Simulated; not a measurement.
Space group P4/nmm:1 (No. 129). a = 3.848 Å, b = 3.848 Å, c = 26.075 Å, α = 90.00°, β = 90.00°, γ = 90.00°
```
atom  site  symmetry       x       y       z
  Sn    2c       4mm  0.5000  0.0000  0.1427
  Sn    2c       4mm  0.0000  0.5000  0.0527
  Sn    2c       4mm  0.5000  0.0000  0.6201
  Sn    2c       4mm  0.5000  0.0000  0.7535
  Sn    2c       4mm  0.0000  0.5000  0.6897
  Bi    2c       4mm  0.0000  0.5000  0.5369
   O    4f      2mm. 0.0000  0.0000  0.0973
```

Equation of state of this Sn5BiO2 structure (not necessarily the ground state), with shape and atoms relaxed at each volume where symmetry leaves them free. It has no gap at any of these volumes. Level of theory: DFT PBE, scalar-relativistic, plane waves, PAW.

Settings: cutoff 420 eV, Γ-centred mesh 8×8×2 on the computed 16-atom cell, Gaussian smearing of 0.10 eV; no spin polarisation.

```json
{"V (Å³/atom)": "22.680", "E − E(largest V) (meV/atom)": "3.92", "P (GPa)": "2.12"}
{"V (Å³/atom)": "23.404", "E − E(largest V) (meV/atom)": "-2.66", "P (GPa)": "0.89"}
{"V (Å³/atom)": "24.127", "E − E(largest V) (meV/atom)": "-4.29", "P (GPa)": "0.02"}
{"V (Å³/atom)": "24.851", "E − E(largest V) (meV/atom)": "-2.89", "P (GPa)": "-0.52"}
{"V (Å³/atom)": "25.575", "E − E(largest V) (meV/atom)": "0.00", "P (GPa)": "-0.84"}
```

Question: Fit a third-order Birch–Murnaghan equation, E = E0 + (9V0B0/16)·[(x − 1)³B0' + (x − 1)²(6 − 4x)] with x = (V0/V)^(2/3), to E(V).

Answer: V0 = 24.09 Å³/atom, B0 = 23 GPa, B0' = 17.7. B0' is unusual or poorly fixed by this range.

Spin-orbit coupling is left out, which matters for the bands of heavy elements.

The cell was found from a proposed guess, not taken from experiment.

Of two of the runs behind this (PBE cell relaxation; inputs of 16 atoms), the shorter took 89 s of wall time and the longer 8.3 min, on one thread of Intel Xeon 6975P-C (Granite Rapids). Launch command: `dft run input.yaml --threads 1 --pin off --max-ram 2560MiB --backend cpu --events-out ev --progress --plain --runs-dir out`. The hosts were shared with other jobs. The program was a development build.
